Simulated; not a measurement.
ThPb₃ and CaPb$_{3}$: one element swapped

```yaml
crystal:
  lattice:
    - [4.92231, 0.00000, 0.00000]
    - [0.00000, 4.92231, 0.00000]
    - [0.00000, 0.00000, 4.92231]
  atoms:
    - { symbol: Pb, position: [0.00000, 0.50000, 0.50000] }
    - { symbol: Pb, position: [0.50000, 0.00000, 0.50000] }
    - { symbol: Pb, position: [0.50000, 0.50000, 0.00000] }
    - { symbol: Th, position: [0.00000, 0.00000, 0.00000] }
```

Method: PBE, PAW datasets, plane waves to 420 eV, 7×7×7 Γ-centred mesh, fermi-dirac occupations of width 0.100 eV. Spin: none. Single points at fixed atoms.

Now every Th is replaced by Ca on the same fractional sites, and the cell goes from 29.82 to 27.85 Å³ an atom (a = 4.812 Å, b = 4.812 Å, c = 4.812 Å, α = 90.00°, β = 90.00°, γ = 90.00°; 7×7×7 Γ-centred mesh, fermi-dirac occupations of width 0.130 eV).

Question: How do gap, charges, pressure and binding respond?

Answer: The runs give:

```json
{"quantity": "pressure (GPa)", "ThPb₃": "0.0", "CaPb$_{3}$": "4.4"}
{"quantity": "formation energy (eV/atom)", "ThPb₃": "-0.231", "CaPb$_{3}$": "-0.285"}
```

Mean Bader charges in e: Th +1.36 becomes Ca +1.24; Pb -0.45 → -0.41. Ca is less electronegative than Th (Pauling 1.00 against 1.30); its site ends 0.12 e more negative, though valence and size count here beside electronegativity; the Pb atoms balance it. Neither shows a clear gap on its mesh.

Origins: ThPb3, a known structure type with other elements put in, at an estimated volume; CaPb3, a known structure type with other elements put in, at an estimated volume. An invented cell need not be a known compound.

Caveats: atoms and cells are not relaxed; pressure is positive in compression; a dash marks a value that doesn't apply or isn't given.

Time and hardware: of two timed runs behind this (inputs of 4 atoms), the shorter needed 20 s of wall time and the longer 29 s, on one thread of Arm Neoverse V1 (where recorded). Launch command of the longer: `dft run input.yaml --threads 1 --pin off --max-ram 2560MiB --backend cpu --events-out ev --progress --plain --runs-dir out`. Some hosts were shared with other jobs. The program was a development build.
